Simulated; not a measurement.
## CrAgSe: reading a single point

```yaml
crystal:
  lattice:
    - [1.97328, 3.28713, 0.06093]
    - [-1.90411, 3.24719, -0.00120]
    - [0.09635, -2.11182, 7.10710]
  atoms:
    - { symbol: Ag, position: [0.14161, 0.14513, 0.43814] }
    - { symbol: Cr, position: [0.98970, 0.01245, 0.99767] }
    - { symbol: Se, position: [0.72871, 0.72442, 0.17306] }
```

Single point with PBE0, collinear spin. Cutoff 420 eV, PAW datasets, 5×6×3 Γ-centred k mesh, fermi-dirac filling (width 0.0279 eV).

Magnetic state (reached from a saved solution, and it need not be the lowest): Cr2 up.

Problem. Is there a gap?

Solution. It is a metal, with about 0.71 states/eV a cell as the mean within 0.25 eV of the Fermi level, mostly Cr d (34 %), Se p (29 %) and Ag s (19 %).

Problem. Is the cell too large or too small?

Solution. The pressure is -2.0 GPa (compression positive), so with the atoms held at these fractions the cell would first shrink. The principal stresses -3.8, -1.6, -0.5 GPa differ, so its shape would change too.

Problem. How large are the moments?

Solution. Cr2 +4.34 μB of spin moment in Bader basins; net size 4.36 μB a cell.

Problem. Describe some of the short contacts.

Solution. Cr–Se at 2.47 Å: least valence density 0.42 e/Å³ and ELF 0.27 there. Ag–Se at 2.89 Å: least valence density 0.22 e/Å³ and ELF 0.15 there. Ag–Cr at 3.14 Å: least valence density 0.12 e/Å³ and ELF 0.12 there. Both are smooth PAW fields, read partly inside the augmentation spheres.

Problem. Where is the largest force?

Solution. The largest is on Se3 (and as large on other atoms): 0.39 eV/Å, components (-0.39, -0.07, 0.00). It makes 131° with the line to a nearest neighbour, Cr2 at 2.47 Å.

Problem. Which element gives electrons and which takes them?

Solution. Bader charges in e: Cr +0.77, Ag +0.17, Se -0.94. In the mean Cr gives up most and Se takes most.

Origin: a cell with a point defect, so it need not be a known compound. Caveats: the k mesh is coarse if the cell is a metal; the exchange threshold is loose for a stress; the SCF threshold is loose for a stress.

Time and hardware: the run behind this (3 atoms in its input) needed 7.5 min (wall time) on 2 threads (processor not recorded). The program was a development build.
